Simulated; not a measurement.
Formation energy of AlB2-type CuB₂

Method: PBEsol, scalar-relativistic; no spin polarisation; PAW, 420 eV, Γ-centred 12×12×10 mesh, 0.05 eV Gaussian smearing; PAW files: the program's generated set soft_2.

The cell came from substitution into a structure type; whether the compound takes it is for experiment to say.

The structure is hexagonal, space group P6/mmm (No. 191). The conventional cell has a = 2.976 Å, b = 2.976 Å, c = 3.288 Å, α = 90.00°, β = 90.00°, γ = 120.00°. Around Cu (site symmetry 6/mmm) lie 12 B at 2.38 Å. B (site symmetry -6m2) has 3 B at 1.72 Å as nearest neighbours. (Neighbours are counted to 15 % beyond the shortest distance.)

The elements were computed in their standard states with the same datasets, cutoff and functional. Total energies depend on the potentials used, so only differences within one code and one set of settings carry meaning.

Energy of the relaxed cell (3 atoms, smearing extrapolated to zero): -6892.982 eV. Elements, in eV/atom: Cu -6588.774, B -152.668.

**Question.** What is the formation energy?

**Answer.** [-6892.982 − (1 × -6588.774 + 2 × -152.668)] / 3 = 0.38 eV/atom, or 36 kJ per mole of atoms.

The value is for 0 K, without zero-point energy. A positive value means that this structure is unstable even against the elements at this level.

With 25 valence electrons in the calculation's cell and no magnetic order, the bands, two electrons each, can't all be full or empty: band theory demands a metal. (Only strong correlation, outside this picture, could make a Mott insulator of it.)

Spin polarisation wasn't tried.

Cost: the PBEsol single point behind this (3 atoms in its input) needed 6.2 s of wall time on 4 threads (processor not recorded). Launch command: `dft run input.yaml --threads 4 --pin off --max-ram 4096MiB --backend cpu --events-out ev --progress --plain --runs-dir out`. The program was a development build.
